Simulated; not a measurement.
# MoSeS: the cost of one run

The runs shown are made with an electronic-structure code. PAW datasets, plane waves. The structure was generated, not taken from experiment, and needn't be the ground state; spin polarisation is off.

## Step 1: The cell

The unstrained cell was relaxed with r2SCAN; in each strained cell the atoms were relaxed again with r2SCAN. Names of k-points are those of the unstrained zone, where strain can split equivalent points. First state: -2.0 % strain along y alone.

The sheet's in-plane cell has a = 3.250 Å, b = 3.201 Å (γ = 120.5°), and its outermost atoms lie 3.23 Å apart along the normal. Around Mo lie 3 S at 2.40–2.41 Å and 3 Se at 2.51–2.52 Å; around S lie 3 Mo at 2.40–2.41 Å; around Se lie 3 Mo at 2.51–2.52 Å.

The structure in full:

```xyz
3
Lattice="3.2501 0.0000 0.0000 -1.6251 2.7584 0.0000 0.0000 0.0000 30.7751" Properties=species:S:1:pos:R:3 pbc="T T F"
Mo    0.0000    1.8345    9.0564
S     1.6251    0.9219   10.5858
Se    1.6251    0.9215    7.3578
```
The sheet repeats along a and b alone.

From earlier runs on the unstrained cell: PBE 1.50 eV, r2SCAN 1.57 eV, HSE06 2.00 eV; a = 3.250 Å.

## Step 2: -2.0 % strain along y alone: PBE

input.yaml reads:

```yaml
crystal:
  lattice:
    - [3.2501244311, 0.0, 0.0]
    - [-1.6250622156, 2.7583965163, 0.0]
    - [0.0, 0.0, 30.7751202832]
  atoms:
    - { symbol: Mo, position: [0.3325253436, 0.6650506872, 0.294277213] }
    - { symbol: S, position: [0.6671085213, 0.3342170425, 0.3439721089] }
    - { symbol: Se, position: [0.6670328018, 0.3340656035, 0.2390827487] }
  periodic: [true, true, false]
kpoints:
  mp_grid: { grid: [12, 12, 1] }
  band_path:
    path:
      - [0.0, 0.0, 0.0]
      - [0.5, 0.0, 0.0]
      - [0.3333333333, 0.3333333333, 0.0]
      - [0.338542, 0.330729, 0.0]
      - [0.341146, 0.328125, 0.0]
    npoints: 1
hamiltonian:
  xc: pbe
scf:
  occupations: { method: fermi_dirac, width: 0.02 }
  n_extra_bands: 4
output:
  forces: true
  stress: true
  eigenvalues: true
  write_density: true
  write_potential: true
  elf: true
  volumetric_format: npy
```

The run is started by

```console
dft run input.yaml --threads 4 --pin off --max-ram 5529MiB --backend cpu --events-out ev --progress --plain --runs-dir out
```

What time and memory should one allow on 4 threads of AMD EPYC (Zen 3), shared host?

About 17 s, with a peak of 0.71 GiB.
